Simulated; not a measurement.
Method: DFT PBE, scalar-relativistic, plane waves, PAW. All cells share a 420 eV cutoff and Γ-centred k meshes spaced at most about 0.3 Å⁻¹ (about 0.25 or finer for metals, 2π included). No spin polarisation.

All energies are static (0 K, no zero-point motion).

Compare these two cells of AlGa₃Sb₂, each relaxed at this level.

A.

Space group P4mm (No. 99). a = 3.982 Å, b = 3.982 Å, c = 8.901 Å, α = 90.00°, β = 90.00°, γ = 90.00°
| atom | site | symmetry | x | y | z |
| --- | --- | --- | --- | --- | --- |
| Al | 1b | 4mm | 0.5000 | 0.5000 | 0.1096 |
| Ga | 1a | 4mm | 0.0000 | 0.0000 | 0.7468 |
| Ga | 1a | 4mm | 0.0000 | 0.0000 | 0.3926 |
| Ga | 1b | 4mm | 0.5000 | 0.5000 | 0.7548 |
| Sb | 1a | 4mm | 0.0000 | 0.0000 | 0.0650 |
| Sb | 1b | 4mm | 0.5000 | 0.5000 | 0.4312 |

B.

Space group P3m1 (No. 156). a = 4.272 Å, b = 4.272 Å, c = 10.962 Å, α = 90.00°, β = 90.00°, γ = 120.00°
```json
{"atom": "Al", "site": "1b", "symmetry": "3m.", "x": "0.3333", "y": "0.6667", "z": "0.6770"}
{"atom": "Ga", "site": "1a", "symmetry": "3m.", "x": "0.0000", "y": "0.0000", "z": "0.2460"}
{"atom": "Ga", "site": "1c", "symmetry": "3m.", "x": "0.6667", "y": "0.3333", "z": "0.5805"}
{"atom": "Ga", "site": "1b", "symmetry": "3m.", "x": "0.3333", "y": "0.6667", "z": "0.9083"}
{"atom": "Sb", "site": "1a", "symmetry": "3m.", "x": "0.0000", "y": "0.0000", "z": "0.0015"}
{"atom": "Sb", "site": "1c", "symmetry": "3m.", "x": "0.6667", "y": "0.3333", "z": "0.3368"}
```

Question: Which would you expect to be lower, and how large is the difference?

Answer: A is lower, by 7 meV/atom. A has space group P4mm (No. 99), 23.5 Å³/atom and no gap on its mesh; B has space group P3m1 (No. 156), 28.9 Å³/atom and no gap. Counting Sb atoms around Al and Ga (those within 1.25 times the shortest such distance or 1.15 times the sum of covalent radii, 1.27 where that leaves under three; the shortest distance is added where it exceeds 1.18 times the sum of covalent radii; a slash parts the counts of unlike sites), A has Al 5, Ga 1/5 and B has Al 6 from 4.3 Å, Ga 1/3/4. The denser one is the lower, and pressure would at first widen the difference. Even the lower one lies +0.06 eV/atom against the reference forms of the elements (uncorrected), so neither is stable at this level. In A, Al has 5 Sb at 2.84–2.86 Å and 1 Ga at 3.16 Å; Ga on its first site has 4 Ga at 2.82 Å, 1 Sb at 2.83 Å and 1 Ga at 3.15 Å; Sb on its first site has 2 Ga at 2.83–2.92 Å and 4 Al at 2.84 Å; 3 more sites not described. In B, Al has 4 Ga at 2.54–2.68 Å; Ga on its first site is surrounded by 4 Sb at 2.66–2.68 Å and 12 Ga at 4.27–4.45 Å; around Sb on its first site lie 4 Ga at 2.67–2.68 Å; 3 more sites not described. Both come from invented guesses. The lowest form computed isn't among them: it has space group P3m1 (No. 156), 23.6 Å³/atom and lies 10 meV/atom below the best shown.

For metals, differences of a few meV/atom aren't resolved. These runs have no spin–orbit coupling, which can matter for Sb. Cells relaxed within their symmetry can be saddle points. Some structure types and database cells were kept out of the candidates from the start, so a known form may be missing.
